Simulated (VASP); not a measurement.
In2SbAs:

```
CELL_PARAMETERS angstrom
4.48242 0.01390 0.00000
0.01390 4.48242 0.00000
0.00000 0.00000 6.33312
ATOMIC_POSITIONS crystal
As 0.00000 0.00000 0.00000
In 0.00000 0.50000 0.76687
In 0.50000 0.00000 0.23313
Sb 0.50000 0.50000 0.50000
```

The cell was built by a generator and needn't be a form met in nature.

The cell isn't the ideal one: shear_xy strain +0.6%.

Base run:

```yaml
Program: VASP 6.6.1
Functional: PBE
Potentials_or_basis: VASP PAW PBE potentials, release 64 (As, In_d, Sb)
Cutoff: 520 eV
k_mesh: 6 × 6 × 4
Occupations: fermi-dirac, width 0.02 eV
Spin: no spin polarisation
```

Its results: band gap on the k mesh 0.03 eV, direct; pressure 1.7 GPa.

Question: The run is repeated on the same cell with these changes: functional from PBE to r2SCAN; further incar settings from ALGO = Fast; EDIFF = 1e-07; NBANDS = 26 to ALGO = Normal; EDIFF = 1e-07; NBANDS = 26. What comes out?

Answer: Band gap on the k mesh 0.03 eV, direct; pressure 0.0 GPa.

Caveats: spin-orbit coupling is left out, which moves the levels of the heavy elements; the PAW data sets were made with another functional, which shifts forces and pressure a little (some runs).

A k mesh can miss the band edges.

Wall times with 4 atoms in the input: PBE single point, 98 s; r2SCAN single point, 5.7 min. They ran on one MPI rank of Intel Xeon Platinum 8488C (Sapphire Rapids). Launch command: `mpirun -np 1 vasp_std > vasp.out`. Each time covers all that its run computed. The hosts were shared, so the times are rough.
